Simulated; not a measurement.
# CuO (P4_2/mmc): reference runs

Reference runs on CuO: the cell as given and a disturbed copy.

All numbers are computed with an electronic-structure code; they aren't measurements. Logs are shortened: lines on timing, memory, paths and dates and some standing lists are left out, and cuts for length are marked.

**1. The structure**

Symmetry: P4_2/mmc, No. 131, tetragonal system. The conventional cell has a = 3.422 Å, b = 3.422 Å, c = 4.260 Å, α = 90.00°, β = 90.00°, γ = 90.00°. Around Cu (site symmetry mmm) lie 4 O at 2.02 Å. Around O (site symmetry -4m2) lie 4 Cu at 2.02 Å and 2 O at 2.13 Å.

Measurements of this composition are mostly on another form, of space group No. 15.

**2. Single point, PBE**

The input, input.yaml:

```yaml
crystal:
  lattice:
    - [3.42205097, 0.0, 0.0]
    - [0.0, 3.42205097, 0.0]
    - [0.0, 0.0, 4.26046148]
  atoms:
    - { symbol: Cu, position: [0.0, 0.5, 0.0] }
    - { symbol: Cu, position: [0.5, 0.0, 0.5] }
    - { symbol: O, position: [0.0, 0.0, 0.25] }
    - { symbol: O, position: [0.0, 0.0, 0.75] }
hamiltonian:
  xc: pbe
  pseudopotentials: { kind: paw }
kpoints:
  mp_grid: { grid: [8, 8, 6] }
scf:
  occupations: { method: fermi_dirac, width: 0.05 }
output:
  forces: true
  stress: true
  eigenvalues: true
```

Potentials or basis: built-in PAW.

Run with:

```
> dft run input.yaml --threads 2 --pin off --max-ram 5632MiB --backend cpu --events-out ev --progress --plain --runs-dir out
```

What it wrote:

```text
Warning: RAYON_NUM_THREADS=2 ignored (pool sized by the plan → 2); use --threads N
Engine: dft, x86_64-unknown-linux-gnu
Pseudopotentials: kind: paw
Pseudopotential: Cu, paw, valence charge 19, recommended cutoff 420 eV (normal), Cu.paw
Pseudopotential: O, paw, valence charge 6, recommended cutoff 420 eV (normal), O.paw
Functional definition: PBE
  parameter kappa = 0.804
  parameter beta = 0.06672455060314922
  exchange = pbe_x(kappa = kappa, mu = beta*pi^2/3)
  correlation = pbe_c(beta = beta)
Crystal: 4 atoms, lattice volume = 49.892 Å³
Basis set: ecut = 420 eV, 979 PW (Γ), exchange–correlation on 48×48×60 points (8 copies of the dense FFT grid, shifted against one another)
Bands: 30, of which v1, the nominal top of the filled ones, is band 25 counted from 1 (24 counted from 0)
Symmetry: 16 space group operations
Space group: P42/mmc (ITA 131), of the structure as read, at distance tolerance 3.7e-5 Å
k-points: 60 of 384
Non-local potential: Cu, projectors of the file, l = 0: 3, l = 1: 2, l = 2: 3, l = 3: 1
Non-local potential: O, projectors of the file, l = 0: 2, l = 1: 2, l = 2: 1
PAW form: soft (Blöchl's): semilocal exchange-correlation on the pseudo side does not see the compensation charge
PAW one-centre angular grid: Cu, 590 points (default); XC on 64 Gauss nodes
PAW one-centre angular grid: O, 110 points (default); XC on 64 Gauss nodes
Initial density: superposition of atomic densities (neutral atoms: chi_scale 0, normalization atom), corrected by the library's trained network
Initial wavefunctions: pseudopotential atomic-orbital guess
Functional: x = pbe(κ = 0.804, μ = 0.2195149727645171), c = pbe(β = 0.06672455060314922)
SCF iter   1: F=—  HF=-14381.097352 eV  |F-HF|=—  |Δ(HF+E_count)|=         —  Δρ=1.60e-2  dr2=6.56e-2  ethr=1.77e-3  ⟨swp⟩=5.7  Hψ=6717  notcnv=0
preconditioner: auto → LDOS  [metal: Δε(μ)=0.018 eV  Ē_g=9.809 eV  σ=0.050 eV  W_gap=0.09  n_scr=18 (ndim 8)  ℏωp=30.7 eV  f_vac=0.119  D(μ)=2.37/eV (n_scr^D=18)  β→1.0]
SCF iter   2: F=—  HF=-14381.088275 eV  |F-HF|=—  |Δ(HF+E_count)|=   9.08e-3  Δρ=6.33e-3  dr2=1.15e-2  ethr=1.31e-4  ⟨swp⟩=2.2  Hψ=3376  notcnv=0
SCF iter   3: F=—  HF=-14381.092046 eV  |F-HF|=—  |Δ(HF+E_count)|=   3.77e-3  Δρ=1.02e-2  dr2=3.00e-2  ethr=2.30e-5  ⟨swp⟩=2.0  Hψ=3600  notcnv=0  recentre
SCF iter   4: F=—  HF=-14381.085621 eV  |F-HF|=—  |Δ(HF+E_count)|=   6.42e-3  Δρ=2.34e-3  dr2=2.07e-3  ethr=2.30e-5  ⟨swp⟩=2.3  Hψ=3139  notcnv=0
SCF iter   5: F=—  HF=-14381.085575 eV  |F-HF|=—  |Δ(HF+E_count)|=   4.64e-5  Δρ=2.88e-4  dr2=2.48e-5  ethr=4.14e-6  ⟨swp⟩=1.0  Hψ=1802  notcnv=0
SCF iter   6: F=—  HF=-14381.085461 eV  |F-HF|=—  |Δ(HF+E_count)|=   1.14e-4  Δρ=2.29e-5  dr2=1.21e-7  ethr=4.96e-8  ⟨swp⟩=2.1  Hψ=2649  notcnv=0
SCF iter   7: F=-14381.085461 eV  HF=-14381.085461 eV  |F-HF|=3.36e-9  |Δ(HF+E_count)|=   9.71e-8  Δρ=5.08e-6  dr2=8.97e-9  ethr=2.00e-10  ⟨swp⟩=4.4  Hψ=6375  notcnv=0
SCF 1 converged in 7 iterations: F = -14381.085461 eV  dr2 = 8.97e-9
SCF converged after 7 iterations
Free energy (F): -14381.085461 eV
Harris-Foulkes:  -14381.085461 eV  (|F-HF|=3.36e-9)
Internal energy: -14381.065892 eV  (E = F + TS)
E sigma→0 (E₀):  -14381.075677 eV
Entropy (-TS):   -0.019570 eV (-4.892 meV/atom)
Fermi energy:    9.301594 eV
--- Per-component energies (eV) ---
  E_band       = -995.070156
  E_kinetic    = 939.356418
  E_local      = -10693.089601  (includes V_loc(G=0)·N_el)
  E_nonlocal   = 883.205304
  E_hartree    = 4633.527640
  E_xc         = -321.370608
  E_vxc        = -412.285225  (∫ρ·V_xc dr)
  E_paw        = -3643.931377  (= ΣΔE_a)
  E_vpaw       = -979.321635  (= ΣTr[D̂ρ^β])
  E_aug_tail   = 0.005366  (compensation charges beyond the density's cutoff)
  E_ewald      = -6178.769034
  E_smearing   = -0.019570  (= −TS)
  E_closure    = 0.000000  (closes the sum)
  Σ components = -14381.085461   (vs F -14381.085461, Δ=0.00e0)
--- Forces (eV/Å), atoms counted from 1 ---
  atom   1  Cu     0.00000000    -0.00000000     0.00000000
  atom   2  Cu     0.00000000     0.00000000     0.00000000
  atom   3  O      0.00000000     0.00000000    -0.00000000
  atom   4  O      0.00000000     0.00000000     0.00000000
  max |Σ_I F_I| component: 6.94e-29 eV/Å
--- Stress (GPa, compression-positive) ---
      -14.851268       0.000000       0.000000
        0.000000     -14.851268       0.000000
        0.000000       0.000000      21.380709
  P = ⅓ Tr σ = -2.7739 GPa (-27.739 kbar)
--- Band table (eV; the first three rows and the last of 60) ---
  k-point 0: bands = ["-103.1878", "-103.1874", "-60.6962", "-60.6962", "-60.5987", "-60.5938", "-60.4123", "-60.4123", "-10.7952", "-8.0069", "1.4007", "4.0524", "4.0524", "4.5694", "4.5694", "5.6420", "6.5183", "6.7714", "6.9541", "7.0629", "7.0629", "7.0881", "8.0521", "9.7272", "9.7797", "9.9608", "9.9608", "15.3917", "16.4510", "18.9198"]
  k-point 1: bands = ["-103.1878", "-103.1874", "-60.6962", "-60.6962", "-60.5984", "-60.5942", "-60.4123", "-60.4123", "-10.6578", "-8.2774", "1.8884", "3.9281", "3.9281", "4.7184", "4.7184", "5.7521", "6.5341", "6.7925", "6.8700", "7.0668", "7.1291", "7.1291", "7.9858", "8.7877", "9.8046", "9.8046", "10.4006", "14.0049", "17.3828", "20.0136"]
  k-point 2: bands = ["-103.1878", "-103.1875", "-60.6962", "-60.6962", "-60.5975", "-60.5951", "-60.4123", "-60.4123", "-10.2590", "-8.9201", "3.1488", "3.7693", "3.7693", "4.9238", "4.9238", "5.9227", "6.4218", "6.5430", "6.8503", "7.0086", "7.2986", "7.2986", "7.8070", "7.8625", "9.4628", "9.4628", "10.9021", "12.5323", "18.1256", "20.2664"]
  k-point 59: bands = ["-103.1875", "-103.1875", "-60.6979", "-60.6979", "-60.5961", "-60.5961", "-60.4132", "-60.4132", "-9.3359", "-9.3359", "3.5833", "3.5833", "3.8771", "3.8771", "5.2235", "5.2235", "6.6140", "6.6140", "6.8349", "6.8349", "7.5356", "7.5356", "7.7202", "7.7202", "8.1535", "8.1535", "12.8358", "12.8358", "17.5802", "17.5802"]
```

It took 5.2 s on 2 threads of AMD EPYC (Zen 3), shared host; peak memory 0.39 GiB.

Results:

```yaml
Free_energy: -14381.0855 eV
Pressure: -2.8 GPa
Band_gap_on_the_k_mesh: none (metal or under the smearing width)
```

Caveat: the pressure holds a Pulay correction of +0.6 GPa for the finite cutoff; the run has no spin polarisation; semilocal functionals often make such compounds metallic where correlation or magnetic order opens a gap, which also shifts bond lengths. With open d or f shells a metallic result of PBE can be an artefact of self-interaction; +U or a hybrid may open a gap.

**3. Single point, PBE (atoms moved at random, drawn with an rms of 0.05 Å)**

The input, input.yaml:

```yaml
crystal:
  lattice:
    - [3.42205097, 0.0, 0.0]
    - [0.0, 3.42205097, 0.0]
    - [0.0, 0.0, 4.26046148]
  atoms:
    - { symbol: Cu, position: [0.004178, 0.493359, -0.017606] }
    - { symbol: Cu, position: [0.505242, -0.009282, 0.507652] }
    - { symbol: O, position: [-0.0077, -0.003813, 0.253352] }
    - { symbol: O, position: [-0.007072, -0.00208, 0.744355] }
hamiltonian:
  xc: pbe
  pseudopotentials: { kind: paw }
kpoints:
  mp_grid: { grid: [8, 8, 6] }
scf:
  occupations: { method: fermi_dirac, width: 0.05 }
output:
  forces: true
  stress: true
  eigenvalues: true
  write_density: true
  write_potential: true
  elf: true
  volumetric_format: npy
```

Potentials or basis: built-in PAW.

Run with:

```
> dft run input.yaml --threads 2 --pin off --max-ram 5632MiB --backend cpu --events-out ev --progress --plain --runs-dir out
```

What it wrote:

```text
Warning: RAYON_NUM_THREADS=2 ignored (pool sized by the plan → 2); use --threads N
[... 9 set-up lines as earlier in the session ...]
Crystal: 4 atoms, lattice volume = 49.892 Å³
Basis set: ecut = 420 eV, 979 PW (Γ), exchange–correlation on 48×48×60 points (8 copies of the dense FFT grid, shifted against one another)
Bands: 30, of which v1, the nominal top of the filled ones, is band 25 counted from 1 (24 counted from 0)
Symmetry: 1 space group operations
Space group: P1 (ITA 1), of the structure as read, at distance tolerance 3.7e-5 Å
k-points: 196 of 384 (time reversal used)
[... 8 set-up lines as earlier in the session ...]
SCF iter   1: F=—  HF=-14381.040809 eV  |F-HF|=—  |Δ(HF+E_count)|=         —  Δρ=1.59e-2  dr2=6.45e-2  ethr=1.77e-3  ⟨swp⟩=5.7  Hψ=21555  notcnv=0
preconditioner: auto → LDOS  [metal: Δε(μ)=0.001 eV  Ē_g=9.820 eV  σ=0.050 eV  W_gap=0.01  n_scr=18 (ndim 8)  ℏωp=30.7 eV  f_vac=0.119  D(μ)=2.42/eV (n_scr^D=20)  β→1.0]
SCF iter   2: F=—  HF=-14381.031831 eV  |F-HF|=—  |Δ(HF+E_count)|=   8.98e-3  Δρ=6.29e-3  dr2=1.16e-2  ethr=1.29e-4  ⟨swp⟩=2.2  Hψ=11007  notcnv=0
SCF iter   3: F=—  HF=-14381.035541 eV  |F-HF|=—  |Δ(HF+E_count)|=   3.71e-3  Δρ=1.01e-2  dr2=2.99e-2  ethr=2.31e-5  ⟨swp⟩=2.0  Hψ=11760  notcnv=0  recentre
SCF iter   4: F=—  HF=-14381.029180 eV  |F-HF|=—  |Δ(HF+E_count)|=   6.36e-3  Δρ=2.39e-3  dr2=2.16e-3  ethr=2.31e-5  ⟨swp⟩=2.3  Hψ=10222  notcnv=0
SCF iter   5: F=—  HF=-14381.029114 eV  |F-HF|=—  |Δ(HF+E_count)|=   6.60e-5  Δρ=3.41e-4  dr2=3.79e-5  ethr=4.32e-6  ⟨swp⟩=1.0  Hψ=5880  notcnv=0
SCF iter   6: F=—  HF=-14381.029005 eV  |F-HF|=—  |Δ(HF+E_count)|=   1.09e-4  Δρ=4.81e-5  dr2=9.87e-7  ethr=7.58e-8  ⟨swp⟩=2.1  Hψ=8507  notcnv=0
SCF iter   7: F=—  HF=-14381.029005 eV  |F-HF|=—  |Δ(HF+E_count)|=   2.18e-7  Δρ=4.23e-5  dr2=7.23e-7  ethr=1.97e-9  ⟨swp⟩=2.5  Hψ=9392  notcnv=0
SCF iter   8: F=-14381.029005 eV  HF=-14381.029005 eV  |F-HF|=2.95e-8  |Δ(HF+E_count)|=   4.40e-8  Δρ=1.14e-5  dr2=3.38e-8  ethr=2.00e-10  ⟨swp⟩=6.0  Hψ=36057  notcnv=0
SCF 1 converged in 8 iterations: F = -14381.029005 eV  dr2 = 3.38e-8
SCF converged after 8 iterations
Free energy (F): -14381.029005 eV
Harris-Foulkes:  -14381.029005 eV  (|F-HF|=2.95e-8)
Internal energy: -14381.009051 eV  (E = F + TS)
E sigma→0 (E₀):  -14381.019028 eV
Entropy (-TS):   -0.019954 eV (-4.988 meV/atom)
Fermi energy:    9.295638 eV
--- Per-component energies (eV) ---
  E_band       = -995.383119
  E_kinetic    = 939.462544
  E_local      = -10704.348833  (includes V_loc(G=0)·N_el)
  E_nonlocal   = 883.313570
  E_hartree    = 4638.944663
  E_xc         = -321.390457
  E_vxc        = -412.312851  (∫ρ·V_xc dr)
  E_paw        = -3643.977422  (= ΣΔE_a)
  E_vpaw       = -979.389240  (= ΣTr[D̂ρ^β])
  E_aug_tail   = 0.005308  (compensation charges beyond the density's cutoff)
  E_ewald      = -6173.018425
  E_smearing   = -0.019954  (= −TS)
  E_closure    = -0.000000  (closes the sum)
  Σ components = -14381.029005   (vs F -14381.029005, Δ=0.00e0)
--- Forces (eV/Å), atoms counted from 1 ---
  atom   1  Cu    -0.17857089     0.13280055     0.60844261
  atom   2  Cu    -0.49349134     0.09171387    -0.44312719
  atom   3  O      0.30743931    -0.09884170    -0.64386545
  atom   4  O      0.36464361    -0.12567563     0.47855708
  max |Σ_I F_I| component: 2.07e-5 eV/Å
--- Stress (GPa, compression-positive) ---
      -13.952204       0.042536       0.250503
        0.042536     -14.506476       0.152113
        0.250503       0.152113      21.478592
  P = ⅓ Tr σ = -2.3267 GPa (-23.267 kbar)
--- Band table (eV; the first three rows and the last of 196) ---
  k-point 0: bands = ["-103.2482", "-103.1360", "-60.7653", "-60.6603", "-60.6396", "-60.5375", "-60.4596", "-60.3758", "-10.8288", "-8.0021", "1.3852", "3.8979", "3.9889", "4.5899", "4.7225", "5.6331", "6.5210", "6.7605", "6.9562", "7.0255", "7.0885", "7.0935", "8.0264", "9.7305", "9.7915", "9.9266", "9.9833", "15.4114", "16.4365", "18.8777"]
  k-point 1: bands = ["-103.2482", "-103.1360", "-60.7653", "-60.6603", "-60.6396", "-60.5376", "-60.4596", "-60.3758", "-10.6948", "-8.2687", "1.8688", "3.8080", "3.8901", "4.7045", "4.8471", "5.7421", "6.5351", "6.7764", "6.8744", "7.0711", "7.0990", "7.1533", "7.9493", "8.8253", "9.7650", "9.8198", "10.4060", "14.0101", "17.3776", "19.9531"]
  k-point 2: bands = ["-103.2482", "-103.1360", "-60.7653", "-60.6603", "-60.6396", "-60.5376", "-60.4596", "-60.3758", "-10.3139", "-8.8927", "3.1034", "3.6855", "3.7497", "4.8821", "5.0371", "5.9257", "6.4162", "6.5492", "6.8208", "7.0220", "7.2827", "7.3057", "7.6860", "7.9991", "9.4117", "9.4996", "10.8967", "12.5351", "18.1183", "20.2453"]
  k-point 195: bands = ["-103.2481", "-103.1359", "-60.7671", "-60.6600", "-60.6413", "-60.5374", "-60.4606", "-60.3767", "-9.5728", "-9.1250", "3.3466", "3.4670", "4.0242", "4.0293", "5.1047", "5.3331", "6.5438", "6.6748", "6.7663", "6.8769", "7.4828", "7.5495", "7.7377", "7.7535", "7.9744", "8.3271", "12.5895", "13.0873", "17.4506", "17.6728"]
```

Run time: 34 s. Hardware: 2 threads of AMD EPYC (Zen 3), shared host; peak memory 0.56 GiB.

What came out:

```
Free energy            : -14381.0290 eV
Pressure               : -2.3 GPa
Largest force          : 0.720 eV/Å
Band gap on the k mesh : none (metal or under the smearing width)
```

Forces on the atoms (eV/Å):
```
Cu  -0.179  0.133  0.608
Cu  -0.493  0.092 -0.443
O    0.307 -0.099 -0.644
O    0.365 -0.126  0.479
```

Levels at points of the mesh, in eV from the Fermi level:
| k point | band 23 | band 24 | band 25 | band 26 | band 27 | band 28 |
| --- | --- | --- | --- | --- | --- | --- |
| (0.00, 0.00, 0.00) | -1.27 | 0.43 | 0.50 | 0.63 | 0.69 | 6.12 |
| (0.00, 0.00, -0.50) | -1.76 | -1.49 | -0.09 | 0.02 | 2.15 | 2.32 |
| (0.00, -0.50, 0.00) | -1.76 | -1.69 | 0.56 | 0.96 | 3.77 | 4.05 |
| (0.00, -0.50, -0.50) | -1.82 | -1.77 | -0.78 | 0.47 | 3.93 | 5.05 |
| (-0.50, 0.00, 0.00) | -1.72 | -1.68 | 0.52 | 0.95 | 3.77 | 4.07 |
| (-0.50, 0.00, -0.50) | -1.82 | -1.75 | -0.70 | 0.38 | 3.84 | 5.20 |
| (-0.50, -0.50, 0.00) | -1.80 | -1.48 | -1.46 | 0.80 | 1.30 | 7.73 |
| (-0.50, -0.50, -0.50) | -1.56 | -1.54 | -1.32 | -0.97 | 3.29 | 3.79 |

Caveat: the pressure holds a Pulay correction of +0.6 GPa for the finite cutoff; the run has no spin polarisation; semilocal functionals often make such compounds metallic where correlation or magnetic order opens a gap, which also shifts bond lengths.
